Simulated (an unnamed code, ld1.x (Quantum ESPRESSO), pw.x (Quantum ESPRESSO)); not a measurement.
## Equation-of-state test of one ultrasoft potential (silicon)

Si, ultrasoft, made with ld1.x (Quantum ESPRESSO) 7.5 (LDA (PW92), scalar-relativistic). Core [Ne], reference 3s2 3p1 (charge +1). Waves: 3s (bound): rcut 1.35, rcutus 1.65 bohr; 3s channel at -0.45 Ry: rcut 1.35, rcutus 1.65 bohr; 3p (bound): rcut 1.30, rcutus 1.40 bohr; 3p channel at 4 Ry: rcut 1.30, rcutus 1.40 bohr. Local part: all-electron potential smoothed inside 1.10 bohr (lloc = -1). Core correction: none. Augmentation charge: PSQ, radius 1.20 bohr.

Atomic tests: cutoffs needed: 12 Ry and 25 Ry (the cutoffs (Ry, on a coarse ladder) from which the occupation-weighted sum of valence levels, in a spherical-Bessel basis at the reference potential, stays within 10 and 1 mRy of its value at 400 Ry); ghost test: no extra level below or beside the all-electron valence levels (s, p, d, f tested) (spherical-Bessel basis up to 400 Ry, 20 bohr box); largest excitation error: +142 meV (all-electron minus pseudo) for 3s1 3p0, out of 7 test configurations.

Crystal test: diamond Si in pw.x 7.5, no spin, 9³ k-points, Fermi–Dirac smearing 0.01 Ry, cutoffs 40/320 Ry. The reference is all-electron LAPW (unnamed code) with the same functional, mesh and smearing; V0 and B0 come from Birch–Murnaghan fits to the pressures at five volumes. Errors are pseudo minus all-electron; Δ is the rms difference of the E(V) curves that follow from these fits, minima aligned, over ±6 % about the mean V0. Mesh and smearing are coarse, so the numbers serve the comparison and aren't converged zero-temperature values; the lattice is a test structure that the element need not adopt.

```csv
V (Å³/atom),P all-electron (GPa),P pseudo (GPa)
18.709,5.46,4.72
19.202,2.53,1.88
19.694,-0.03,-0.62
20.186,-2.29,-2.81
20.679,-4.26,-4.72
```

All-electron: a0 = 5.400 Å (V0 = 19.69 Å³/atom), B0 = 96.2 GPa.

Pseudopotential: mean pressure error (GPa): -0.59; a0 (Å): 5.389; a0 error (%): -0.21; B0 error (%): -0.3; Δ (meV/atom): 2.6. The logarithmic derivative shows an extra or strongly shifted pseudo pole above the reference energy (p near 1.04 Ry).

Task: At the middle volume, how do free energy and pressure move when the wave cutoff is lowered (ecutrho held at 320 Ry)?

Result:

```json
{"cutoff (Ry)": "18", "shift of F (meV/atom)": "+73.1", "shift of P (GPa)": "-0.90"}
{"cutoff (Ry)": "24", "shift of F (meV/atom)": "+20.3", "shift of P (GPa)": "-0.33"}
{"cutoff (Ry)": "32", "shift of F (meV/atom)": "+4.3", "shift of P (GPa)": "+0.17"}
```

Input at the middle volume:

```
&control
  calculation='scf', prefix='x', pseudo_dir='./', outdir='./tmp', tstress=.true., disk_io='none'
/
&system
  ibrav=0, nat=2, ntyp=1, ecutwfc=40, ecutrho=320, nbnd=11,
  occupations='smearing', smearing='fd', degauss=0.01
/
&electrons
  conv_thr=1e-09, mixing_beta=0.4, electron_maxstep=70
/
ATOMIC_SPECIES
Si 1.0 Si.UPF
CELL_PARAMETERS angstrom
  0.00000000 2.70050288 2.70050288
  2.70050288 0.00000000 2.70050288
  2.70050288 2.70050288 0.00000000
ATOMIC_POSITIONS crystal
Si 0.0000 0.0000 0.0000
Si 0.2500 0.2500 0.2500
K_POINTS automatic
9 9 9 0 0 0
```

```bash
pw.x < Si.scf.in > Si.scf.out
```

Lines of the output:

```
Message from routine setup:
     using ibrav=0 with symmetry is DISCOURAGED, use correct ibrav instead
     lattice parameter (alat)  =       7.2170  a.u.
     unit-cell volume          =     265.8034 (a.u.)^3
     number of electrons       =         8.00
     number of Kohn-Sham states=           11
     kinetic-energy cutoff     =      40.0000  Ry
     charge density cutoff     =     320.0000  Ry
     scf convergence threshold =      1.0E-09
     Exchange-correlation= PW
     number of k points=    35  Fermi-Dirac smearing, width (Ry)=  0.0100
     iteration #  1     ecut=    40.00 Ry     beta= 0.40
     total energy              =     -15.90436413 Ry
     estimated scf accuracy    <       0.06164405 Ry
     iteration #  2     ecut=    40.00 Ry     beta= 0.40
     total energy              =     -15.90112374 Ry
     estimated scf accuracy    <       0.01804452 Ry
     iteration #  3     ecut=    40.00 Ry     beta= 0.40
     total energy              =     -15.90187305 Ry
     estimated scf accuracy    <       0.00051064 Ry
     iteration #  4     ecut=    40.00 Ry     beta= 0.40
     total energy              =     -15.90190302 Ry
     estimated scf accuracy    <       0.00000135 Ry
     iteration #  5     ecut=    40.00 Ry     beta= 0.40
     total energy              =     -15.90190804 Ry
     estimated scf accuracy    <       0.00000023 Ry
     iteration #  6     ecut=    40.00 Ry     beta= 0.40
     total energy              =     -15.90190809 Ry
     estimated scf accuracy    <       0.00000015 Ry
     iteration #  7     ecut=    40.00 Ry     beta= 0.40
     total energy              =     -15.90190809 Ry
     estimated scf accuracy    <       0.00000001 Ry
     iteration #  8     ecut=    40.00 Ry     beta= 0.40
     total energy              =     -15.90190809 Ry
     estimated scf accuracy    <          4.4E-09 Ry
     iteration #  9     ecut=    40.00 Ry     beta= 0.40
     the Fermi energy is     6.4008 ev
!    total energy              =     -15.90190809 Ry
     estimated scf accuracy    <          7.6E-10 Ry
     smearing contrib. (-TS)   =      -0.00033077 Ry
     The total energy is F=E-TS. E is the sum of the following terms:
     one-electron contribution =       4.73883694 Ry
     hartree contribution      =       1.10044760 Ry
     xc contribution           =      -4.85173630 Ry
     ewald contribution        =     -16.88912557 Ry
     convergence has been achieved in   9 iterations
          total   stress  (Ry/bohr**3)                   (kbar)     P=       -6.18
     Message from routine punch:
     Nothing written, as per user request (disk_io='none')
```

The run at the middle volume (35 k-points, 9 iterations) took about 5.6 s on one core of a shared host (Neoverse-V1, 64 threads, 503 GiB, load 18).
